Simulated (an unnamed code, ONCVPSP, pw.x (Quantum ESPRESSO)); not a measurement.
## germanium: does the ONCV potential hold in the solid?

ONCVPSP 4.0.1.1 (patched build) input, shortened (lines: element, Z, core and valence counts, functional; n l f; lmax; l rc ep ncon nbas qcut; lloc lpopt rc5 dvloc0; l nproj debl; icmod fcfact rcfact), PBEsol, scalar-relativistic:

```
  Ge 32.00    6    2  -116133      upf
    1    0    2.00
    2    0    2.00
    2    1    6.00
    3    0    2.00
    3    1    6.00
    3    2   10.00
    4    0    2.00
    4    1    2.00
    2
    0    1.90    0.00    4    7    3.40
    1    2.50    0.00    3    7    2.80
    2    2.50    0.02    4    7    3.80
    4    3    1.50    0.00
    0    2    1.90
    1    1    1.70
    2    2    1.70
    3    1.75    1.50
```

Crystal test: bcc Ge in pw.x 7.5, no spin, 14³ k-points, Fermi–Dirac smearing 0.01 Ry, cutoffs 75/300 Ry. The reference is all-electron LAPW (unnamed code) with the same functional, mesh and smearing; V0 and B0 come from Birch–Murnaghan fits to the pressures at five volumes. Errors are pseudo minus all-electron; Δ is the rms difference of the E(V) curves that follow from these fits, minima aligned, over ±6 % about the mean V0. Mesh and smearing are coarse, so the numbers serve the comparison and aren't converged zero-temperature values; the lattice is a test structure that the element need not adopt.

```tsv
V (Å³/atom)	P all-electron (GPa)	P pseudo (GPa)
17.383	4.19	3.70
17.841	1.91	1.42
18.298	-0.09	-0.56
18.755	-1.83	-2.29
19.213	-3.36	-3.80
```

All-electron: a0 = 3.319 Å (V0 = 18.28 Å³/atom), B0 = 75.0 GPa.

Pseudopotential: mean pressure error (GPa): -0.47; a0 (Å): 3.312; a0 error (%): -0.21; B0 error (%): +2.2; Δ (meV/atom): 1.9.

Problem. At the middle volume, how do free energy and pressure move when the wave cutoff is lowered (ecutrho kept at four times it)?

Solution.

```csv
cutoff (Ry),shift of F (meV/atom),shift of P (GPa)
34,+46.9,-0.02
45,+39.4,-0.44
60,+8.9,-0.43
```

The run at the middle volume (104 k-points, 6 iterations) took about 10 s on one core of a shared host (Neoverse-V2, 96 threads, 742 GiB, load 37).
